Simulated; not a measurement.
Level of theory: DFT PBE, scalar-relativistic, plane waves, PAW, and for the lanthanide a 4f-in-core norm-conserving potential. All cells share a 690 eV cutoff and Γ-centred k meshes spaced at most about 0.3 Å⁻¹ (about 0.25 or finer for metals, 2π included). No spin polarisation in the final relaxations.

These are static total energies at zero pressure. All come from trial cells, and lower structures may exist.

Question: Order these relaxed structures of SmAl2Se by energy, lowest first, with the energy over the lowest of them.
A.

```xyz
4
Lattice="5.2673 0.0000 0.0000 -2.6336 4.5616 0.0000 0.0000 0.0000 5.4927" Properties=species:S:1:pos:R:3 pbc="T T T"
Sm    0.0000    0.0000    0.0000
Al    0.0000    3.0411    0.0000
Al    2.6336    1.5205    0.0000
Se    0.0000    0.0000    2.7463
```

B.

```xyz
4
Lattice="2.5968 1.4993 5.0390 -2.5968 1.4993 5.0390 0.0000 -2.9985 5.0390" Properties=species:S:1:pos:R:3 pbc="T T T"
Sm    0.0000    0.0000    0.0000
Al    0.0000    0.0000   10.0307
Al    0.0000    0.0000    5.0863
Se    0.0000    0.0000    7.5585
```

C.

```xyz
4
Lattice="-2.9386 2.9386 2.7941 2.9386 -2.9386 2.7941 2.9386 2.9386 -2.7941" Properties=species:S:1:pos:R:3 pbc="T T T"
Sm    0.0000    0.0000    0.0000
Al    0.0000    2.9386    1.3970
Al    2.9386    0.0000    1.3970
Se    0.0000    0.0000    2.7941
```

D.

```xyz
4
Lattice="3.6818 0.0000 0.0000 0.0000 3.6818 0.0000 0.0000 0.0000 6.3887" Properties=species:S:1:pos:R:3 pbc="T T T"
Sm    0.0000    0.0000    3.1944
Al    1.8409    1.8409    1.3428
Al    1.8409    1.8409    5.0459
Se    0.0000    0.0000    0.0000
```

Answer: D (0 meV/atom), C (122 meV/atom), A (305 meV/atom), B (320 meV/atom). Forms: D P4/mmm; C I4/mmm; A P6/mmm; B R-3m. Counting Al or Sm atoms around Se (for each partner element, those within 1.25 times its shortest distance or 1.15 times the sum of covalent radii, where it is the nearest in units of that sum or under 1.3; a plus sign parts groups by distance over the sum of covalent radii): D has Se 2+8; C has Se 2; A has Se 2; B has Se 2+6.

In P4/mmm, I4/mmm, P6/mmm, R-3m an odd number of valence electrons (the lanthanide is held trivalent, its 4f shell in the core) allows no gap without spin; another valence of the lanthanide, a larger cell or a magnetic state could open one. A magnetic state wasn't ruled out in cells without spin, among them I4/mmm, P6/mmm, R-3m. Cells relaxed within their symmetry can be saddle points. Some types were kept out of the candidates beforehand, so the set may lack a known form.

The lanthanide is trivalent by construction, without f bands, f moments or other valences.

Timing: 4 of the runs behind this (PBE cell relaxation; inputs of 4 atoms) needed 96 s to 3.1 min of wall time each, on one thread of Arm Neoverse V2. Launch command: `dft run input.yaml --threads 1 --pin off --max-ram 2560MiB --backend cpu --events-out ev --progress --plain --runs-dir out`. The hosts were shared with other jobs. The program was a development build.
